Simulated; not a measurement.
Level of theory: DFT, PBEsol, scalar-relativistic, collinear spin; plane waves to 420 eV with PAW datasets, 10×10×10 k-mesh, Gaussian smearing of 0.05 eV; PAW files: the program's generated set soft_2.

A crystal of composition XAs, relaxed at this level of theory, gives this pattern between 10° and 80°.

Cu Kα1 powder pattern (kinematic, no thermal factors).
```csv
2θ (°),relative intensity
24.62,13
35.10,100
43.35,4
50.49,18
56.96,5
62.98,36
74.19,11
79.54,3
```

Question: Which lattice and cell does the pattern come from?

Answer: Cubic, space group Pm-3m (No. 221), a = 3.612 Å, b = 3.612 Å, c = 3.612 Å, α = 90.00°, β = 90.00°, γ = 90.00°. The line positions fix the lattice at most, not the space group, and lines under 1 % of the strongest aren't listed; this is the group of the computed cell.

The calculation on XAs, where X is one element, gave:

```yaml
Band_gap: zero (metallic)
Density_of_states_at_the_Fermi_level: 1.1 states/(eV·atom)
Magnetic_state: ferromagnetic (the only order tried)
Site_spin_moments: X 6.60; As -0.18 μB
Spin_moment_of_the_cell: 6.52 μB
f_electrons_orthogonalised_atomic_orbitals: X 6.73
Formation_energy_from_the_elements_0_K_uncorrected: -1.05 eV/atom
Bulk_modulus_Birch–Murnaghan: 58 GPa
Pressure_derivative_B0′: 4.4
```

Sites: X on 1a, As on 1b.

Question: Which element is X?
A. Sm
B. Eu
C. Pm
D. Gd

Answer: B. X is Eu, so the compound is EuAs.

The start was a prototype's sites filled with these elements. The Crystallography Open Database lists the compound in space group P-62m, so this is a trial structure.

Without a U the 4f levels of Eu lie too near the Fermi level, so their share of the states there, and what hangs on it, is overstated. For elements this heavy, spin–orbit coupling would shift levels and gaps; it isn't included here. The run wasn't fully tested for a lower electronic state. Site moments are of spin, integrated over atomic spheres. For an f⁶ shell, the formal count of Eu here, Hund's rules give L = S = 3 and J = 0, a non-magnetic ion. Spin-polarised DFT, with or without U, favours a large spin moment instead, a known failure, so moments and magnetic energies here aren't predictions. No antiparallel order was tried.

Cost: 5 of the runs behind this (inputs of 2 atoms) needed 6.9 to 13 s of wall time each (median 8.2 s), on 4 threads (processor not recorded). Launch command: `dft run input.yaml --threads 4 --pin off --max-ram 4096MiB --backend cpu --events-out ev --progress --plain --runs-dir out`. The program was a development build.
